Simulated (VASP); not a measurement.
# Lu (Pm-3m) in VASP: electric field gradients with PBE

Aim: the electric field gradients of Lu with PBE.

Everything below comes from runs of VASP 6.6.1. Logs are shortened: lines on timing, memory, paths and dates and some standing lists are left out, and cuts for length are marked.

**1. The structure**

Symmetry: Pm-3m, No. 221, cubic system. The conventional cell has a = 3.203 Å, b = 3.203 Å, c = 3.203 Å, α = 90.00°, β = 90.00°, γ = 90.00°. Lu (site symmetry m-3m) has 6 Lu at 3.20 Å as nearest neighbours.

This isn't the form of Lu at room conditions, which is hcp.

**2. Electric field gradients, PBE**

INCAR reads:

```
PREC     = Accurate       # precision mode
ENCUT    = 520            # plane-wave cutoff, eV
EDIFF    = 1E-8           # SCF threshold, eV
ISMEAR   = -1             # smearing method
SIGMA    = 0.03           # smearing width, eV
LREAL    = False          # projectors in reciprocal space
LASPH    = True           # aspherical terms in the spheres
NELM     = 100            # most SCF steps
ALGO     = Normal         # electronic algorithm
ISIF     = 2              # what is computed and relaxed
LWAVE    = False          # write WAVECAR
LCHARG   = False          # write CHGCAR
GGA      = PE             # functional
LEFG     = True         
NBANDS   = 18             # bands
```

KPOINTS reads:

```
Automatic mesh
0
Gamma
  13 13 13
```

POSCAR reads:

```
Lu
1.0
    3.2028314110      0.0000000000      0.0000000000
    0.0000000000      3.2028314110      0.0000000000
    0.0000000000      0.0000000000      3.2028314110
Lu
1
Direct
    0.0000000000      0.0000000000      0.0000000000
```

Potentials or basis: VASP PAW PBE potentials, release 64 (Lu).

Command:

```
$ cat potpaw_PBE.64/Lu/POTCAR > POTCAR
$ mpirun -np 1 vasp_std > vasp.out
```

OUTCAR:

```text
PREC = Accurate
   ENCUT = 520
   EDIFF = 1E-8
   ISMEAR = -1
   LREAL = False
   LASPH = True
   NELM = 100
   ISIF = 2
   GGA = PE

 ion  position               nearest neighbor table
   1  0.000  0.000  0.000-

  LATTYP: Found a simple cubic cell.
 ALAT       =     3.2028314110

  Lattice vectors:

 A1 = (   3.2028314110,   0.0000000000,   0.0000000000)
 A2 = (   0.0000000000,   3.2028314110,   0.0000000000)
 A3 = (   0.0000000000,   0.0000000000,   3.2028314110)

Analysis of symmetry for initial positions (statically):
=====================================================================
 Subroutine PRICEL returns:
 Original cell was already a primitive cell.

 Routine SETGRP: Setting up the symmetry group for a
 simple cubic supercell.

 Subroutine GETGRP returns: Found 48 space group operations
 (whereof 48 operations were pure point group operations)
 out of a pool of 48 trial point group operations.

The static configuration has the point symmetry O_h .

Analysis of symmetry for dynamics (positions and initial velocities):
=====================================================================
 Subroutine PRICEL returns:
 Original cell was already a primitive cell.

 Routine SETGRP: Setting up the symmetry group for a
 simple cubic supercell.

 Subroutine GETGRP returns: Found 48 space group operations
 (whereof 48 operations were pure point group operations)
 out of a pool of 48 trial point group operations.

The dynamic configuration has the point symmetry O_h .

 Subroutine INISYM returns: Found 48 space group operations
 (whereof 48 operations are pure point group operations),
 and found     1 'primitive' translations

----------------------------------------------------------------------------------------

                                     Primitive cell

  volume of cell :      32.8551

  direct lattice vectors                    reciprocal lattice vectors
     3.202831411  0.000000000  0.000000000     0.312223739  0.000000000  0.000000000
     0.000000000  3.202831411  0.000000000     0.000000000  0.312223739  0.000000000
     0.000000000  0.000000000  3.202831411     0.000000000  0.000000000  0.312223739

  length of vectors
     3.202831411  3.202831411  3.202831411     0.312223739  0.312223739  0.312223739

  position of ions in fractional coordinates (direct lattice)
     0.000000000  0.000000000  0.000000000

  ion indices of the primitive-cell ions
   primitive index   ion index
                 1           1

----------------------------------------------------------------------------------------

 KPOINTS: Automatic mesh

Automatic generation of k-mesh.
 Grid dimensions read from file:
 generate k-points for:   13   13   13

 Generating k-lattice:

  Cartesian coordinates                     Fractional coordinates (reciprocal lattice)
     0.024017211  0.000000000  0.000000000     0.076923077  0.000000000  0.000000000
     0.000000000  0.024017211  0.000000000     0.000000000  0.076923077  0.000000000
     0.000000000  0.000000000  0.024017211     0.000000000  0.000000000  0.076923077

  Length of vectors
     0.024017211  0.024017211  0.024017211

  Shift w.r.t. Gamma in fractional coordinates (k-lattice)
     0.000000000  0.000000000  0.000000000

 Subroutine IBZKPT returns following result:
 ===========================================

 Found     84 irreducible k-points:

 Following reciprocal coordinates:
            Coordinates               Weight
  0.000000  0.000000  0.000000      1.000000
  0.076923  0.000000  0.000000      6.000000
  0.153846  0.000000  0.000000      6.000000
  0.230769  0.000000  0.000000      6.000000
  0.307692  0.000000  0.000000      6.000000
  0.384615  0.000000  0.000000      6.000000
[... 16 lines left out ...]
  0.307692  0.307692  0.000000     12.000000
  0.384615  0.307692  0.000000     24.000000
 [... further k-points ...]
   k-points           NKPTS =     84   k-points in BZ     NKDIM =     84   number of bands    NBANDS=     18
   number of dos      NEDOS =    301   number of ions     NIONS =      1
   total plane-waves  NPLWV =  13824
   dimension x,y,z NGX =    24 NGY =   24 NGZ =   24
   dimension x,y,z NGXF=    48 NGYF=   48 NGZF=   48
   ions per type =               1
   NGX,Y,Z   is equivalent  to a cutoff of  12.46, 12.46, 12.46 a.u.
   NGXF,Y,Z  is equivalent  to a cutoff of  24.91, 24.91, 24.91 a.u.
 SYSTEM =  unknown system
   PREC   = accura    normal or accurate (medium, high low for compatibility)
   ISTART =      0    job   : 0-new  1-cont  2-samecut
   ICHARG =      2    charge: 1-file 2-atom 10-const
   ISPIN  =      1    spin polarized calculation?
   LNONCOLLINEAR =      F non collinear calculations
   LSORBIT =      F    spin-orbit coupling
   LASPH  =      T    aspherical Exc in radial PAW
   ENCUT  =  520.0 eV  38.22 Ry    6.18 a.u.   5.96  5.96  5.96*2*pi/ulx,y,z
   NELM   =    100;   NELMIN=  2; NELMDL= -5     # of ELM steps
   EDIFF  = 0.1E-07   stopping-criterion for ELM
   LREAL  =      F    real-space projection
   EDIFFG = 0.1E-06   stopping-criterion for IOM
   NSW    =      0    number of steps for IOM
   IBRION =     -1    ionic relax: 0-MD 1-quasi-New 2-CG
   NFREE  =      0    steps in history (QN), initial steepest desc. (CG)
   ISIF   =      2    stress and relaxation
   ISYM   =      2    0-nonsym 1-usesym 2-fastsym
   POTIM  = 0.5000    time-step for ionic-motion
   TEBEG  =    0.0;   TEEND  =   0.0 temperature during run
   PSTRESS=    0.0 pullay stress
   NELECT =      25.0000    total number of electrons
   NUPDOWN=      -1.0000    fix difference up-down
   EMIN   =  10.00;   EMAX   =-10.00  energy-range for DOS
   EFERMI =   0.00;   METHOD = LEGACY
   ISMEAR =    -1;   SIGMA  =   0.03  broadening in eV -4-tet -1-fermi 0-gaus
   EFERMI_NEDOS =   21; number of points for ismear=-14 and -15
   IALGO  =     38    algorithm
   IMIX   =      4    mixing-type and parameters
     AMIX     =   0.40;   BMIX     =  1.00
     AMIX_MAG =   1.60;   BMIX_MAG =  1.00
  volume/ion in A,a.u.               =      32.86       221.72
  Fermi-wavevector in a.u.,A,eV,Ry     =   1.494585  2.824357 30.392500  2.233786
  Thomas-Fermi vector in A             =   2.606839
   LORBIT       =      0    0 simple, 1 ext, 2 COOP (PROOUT), +10 PAW based schemes
   GGA     = PE    functional components
[... 5 lines left out ...]
 non-spin polarized calculation
  energy-cutoff  :      520.00
  volume of cell :       32.86
 maximum number of plane-waves:       906
 NGX is ok and might be reduce to    24
   NGX = 11   NGY = 11   NGZ = 11

 number of electron      25.0000005 magnetization

 Free energy of the ion-electron system (eV)
  ---------------------------------------------------
  ext. energy  EPLUGINS =         0.00000000
  ---------------------------------------------------
  free energy    TOTEN  =        -3.66820463 eV

  energy without entropy =       -3.66158253  energy(sigma->0) =       -3.66489358

 E-fermi :   1.7389     XC(G=0): -10.0553

 val. band max:        1.7268837151   @ k =   0.1538   0.0769   0.0000
 cond. band min:       1.7513388489   @ k =   0.3846   0.0000   0.0000
 fundamental gap:      0.0244551338
 Fermi energy:         1.7388513794

 k-point     1 :       0.0000    0.0000    0.0000
  band No.  band energies     occupation
      1     -54.9914      2.00000
      2     -25.3995      2.00000
      3     -25.3995      2.00000
      4     -25.3995      2.00000
      5      -3.9107      2.00000
      6      -3.7034      2.00000
[... 10 lines left out ...]
     17       7.7340      0.00000
     18      12.2415      0.00000

 k-point     2 :       0.0769    0.0000    0.0000
  band No.  band energies     occupation
      1     -54.9899      2.00000
      2     -25.4313      2.00000
      3     -25.3969      2.00000
      4     -25.3969      2.00000
      5      -3.7915      2.00000
      6      -3.7055      2.00000
[... 10 lines left out ...]
     17       7.7503      0.00000
     18      11.5587      0.00000

 k-point     3 :       0.1538    0.0000    0.0000
  band No.  band energies     occupation
      1     -54.9857      2.00000
      2     -25.5183      2.00000
      3     -25.3896      2.00000
      4     -25.3896      2.00000
      5      -3.7111      2.00000
      6      -3.6990      2.00000
[... 10 lines left out ...]
     17       7.7958      0.00000
     18      10.3805      0.00000

 k-point     4 :       0.2308    0.0000    0.0000
  band No.  band energies     occupation
      1     -54.9798      2.00000
      2     -25.6388      2.00000
      3     -25.3792      2.00000
      4     -25.3792      2.00000
      5      -3.7188      2.00000
      6      -3.7174      2.00000
[... 10 lines left out ...]
     17       7.8612      0.00000
     18       9.4284      0.00000

 k-point     5 :       0.3077    0.0000    0.0000
  band No.  band energies     occupation
      1     -54.9734      2.00000
      2     -25.7638      2.00000
      3     -25.3682      2.00000
      4     -25.3682      2.00000
      5      -3.7362      2.00000
      6      -3.7268      2.00000
[... 10 lines left out ...]
     17       7.9320      0.00000
     18       9.0254      0.00000

 k-point     6 :       0.3846    0.0000    0.0000
  band No.  band energies     occupation
      1     -54.9682      2.00000
      2     -25.8654      2.00000
      3     -25.3591      2.00000
      4     -25.3591      2.00000
      5      -3.7507      2.00000
      6      -3.7332      2.00000
[... 307 lines left out ...]
 k-point    21 :       0.3846    0.2308    0.0000
  band No.  band energies     occupation
      1     -54.9567      2.00000
      2     -25.8368      2.00000
      3     -25.5893      2.00000
      4     -25.3396      2.00000
      5      -3.7440      2.00000
      6      -3.7145      2.00000
[... 10 lines left out ...]
     17       6.6825      0.00000
     18       9.8054      0.00000

 k-point    22 :       0.4615    0.2308    0.0000
  band No.  band energies     occupation
      1     -54.9538      2.00000
      2     -25.8923      2.00000
      3     -25.5831      2.00000
      4     -25.3345      2.00000
      5      -3.7511      2.00000
      6      -3.7169      2.00000
[... 10 lines left out ...]
     17       6.7320      0.00000
     18       9.8141      0.00000

 k-point    23 :       0.3077    0.3077    0.0000
  band No.  band energies     occupation
      1     -54.9557      2.00000
      2     -25.7283      2.00000
      3     -25.7161      2.00000
      4     -25.3379      2.00000
      5      -3.7307      2.00000
      6      -3.7284      2.00000
[... 10 lines left out ...]
     17       6.1700      0.00000
     18      10.2720      0.00000

 k-point    24 :       0.3846    0.3077    0.0000
  band No.  band energies     occupation
      1     -54.9505      2.00000
      2     -25.8212      2.00000
      3     -25.7098      2.00000
      4     -25.3290      2.00000
      5      -3.7418      2.00000
      6      -3.7284      2.00000
[... 10 lines left out ...]
     17       6.1461      0.00000
     18       9.9146      0.00000

 [... further k-points ...]

------------------------ aborting loop because EDIFF is reached ----------------------------------------

  FORCE on cell =-STRESS in cart. coord.  units (eV):
  Direction    XX          YY          ZZ          XY          YZ          ZX
  --------------------------------------------------------------------------------------
  -------------------------------------------------------------------------------------
  Total        0.0192508      0.0192508      0.0192508     -0.0000000      0.0000000     -0.0000000
  in kB        0.9387644      0.9387644      0.9387644     -0.0000000      0.0000000     -0.0000000
  external PRESSURE =       0.9387644 kB  Pullay stress =       0.0000000 kB

 VOLUME and BASIS-vectors are now :
 -----------------------------------------------------------------------------
  energy-cutoff  :      520.00
  volume of cell :       32.86
      direct lattice vectors                 reciprocal lattice vectors
     3.202831411  0.000000000  0.000000000     0.312223739  0.000000000  0.000000000
     0.000000000  3.202831411  0.000000000     0.000000000  0.312223739  0.000000000
     0.000000000  0.000000000  3.202831411     0.000000000  0.000000000  0.312223739

 POSITION                                       TOTAL-FORCE (eV/Angst)
 -----------------------------------------------------------------------------------
      0.00000      0.00000      0.00000         0.000000      0.000000      0.000000
 -----------------------------------------------------------------------------------
    total drift:                                0.000000      0.000000     -0.000000

  FREE ENERGIE OF THE ION-ELECTRON SYSTEM (eV)
  ---------------------------------------------------
  free  energy   TOTEN  =        -3.6682046297 eV

  energy  without entropy=       -3.6615825265  energy(sigma->0) =       -3.66489358

 Electric field gradients (V/A^2)
---------------------------------------------------------------------
 ion       V_xx      V_yy      V_zz      V_xy      V_xz      V_yz
---------------------------------------------------------------------
   1      -0.000     0.000    -0.000    -0.000     0.000     0.000
---------------------------------------------------------------------

 Electric field gradients after diagonalization (V/A^2)
 (convention: |V_zz| > |V_xx| > |V_yy|)
----------------------------------------------------------------------
 ion       V_xx      V_yy      V_zz     asymmetry (V_yy - V_xx)/ V_zz
----------------------------------------------------------------------
   1       0.000    -0.000    -0.000       0.096
----------------------------------------------------------------------

           NMR quadrupolar parameters

 Cq : quadrupolar parameter    Cq=e*Q*V_zz/h
 eta: asymmetry parameters     (V_yy - V_xx)/ V_zz
 Q  : nuclear electric quadrupole moment in mb (millibarn)
----------------------------------------------------------------------
 ion       Cq(MHz)       eta       Q (mb)
----------------------------------------------------------------------
   1      -0.000       0.096       1.000
----------------------------------------------------------------------
```

Wall time 25 s (1 thread of AMD EPYC 9R45 (Zen 5), shared host); peak memory 0.14 GiB.

What came out:

```yaml
Free_energy: -3.6682 eV
Pressure: 0.1 GPa
Band_gap_on_the_k_mesh: none (metal or under the smearing width)
```

Electric field gradients, principal values (V/Å²):
```
atom    Vxx    Vyy    Vzz
1 Lu  0.000  0.000  0.000
```
